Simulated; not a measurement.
# Which arrangement of a defect in 4H-SiC is lowest?

Calculated with an electronic-structure code (density functional theory, PAW, plane waves); no spin–orbit coupling unless a column names it. Supercell Si96C95, charge −2, a = 12.312 Å, b = 15.994 Å, c = 10.076 Å, α = 90.00°, β = 90.00°, γ = 90.00°, the single k point (¼, ¼, ¼) without its symmetry partners. All starts hold the same atoms, so total energies compare directly. Each was relaxed with PBEsol in a fixed cell; other functionals are single points on PBEsol atoms.

Starts (places in fractions of the cell):
- start 1: a C vacancy at (0.375, 0.500, 0.687) (k site)
- start 2: a C vacancy at (0.500, 0.444, 0.438) (h site)

Task: Which start is likely to end lowest, and by about how much?

Result: PBEsol: start 1, by 0.06 eV over the next; r²SCAN: start 1, by 0.08 eV over the next; HSE06: start 1, by 0.06 eV over the next.

| start | PBEsol energy above the lowest (eV) | r²SCAN energy above the lowest (eV) | HSE06 energy above the lowest (eV) | moment (μB; PBEsol, HSE06) | nearest atoms at the end (Å) |
| --- | --- | --- | --- | --- | --- |
| start 1 | 0.00 | 0.00 | 0.00 | 0 (no spin) | Si 1.30, Si 1.82, Si 1.83, Si 1.84 |
| start 2 | 0.06 | 0.08 | 0.06 | 0 (no spin) | Si 1.29, Si 1.83, Si 1.83, Si 1.86 |

The functionals agree on the lowest. By HSE06 the Boltzmann weight of the second against the lowest is about 0.5 at 1000 K, before site counts and vibrations. Two or more spare electrons ran without spin, so states with unpaired spins weren't tried; where they sit decides much of these differences.

Nearest atoms count from the first placed atom, else from the first vacant site. Each end is a point of small forces, not tested as a minimum, and a lower structure may exist that no start reached.

Wall times with 191 atoms in the input: r2SCAN single point (2 runs), 10 to 12 s each; PBEsol relaxation (2 runs), 24 to 30 s each; HSE06 single point (2 runs), 81 s to 2 min each. They ran on one NVIDIA GB300 GPU, with 8 to 32 threads of Arm Neoverse V2. Launch command of the longest: `dft run in.yaml --threads 8 --pin off --max-ram 118750MiB --runs-dir r --events-out ev --progress --plain --backend cuda --devices 0,`. Each time covers all that its run computed. The hosts were shared with other jobs. The program was a development build.
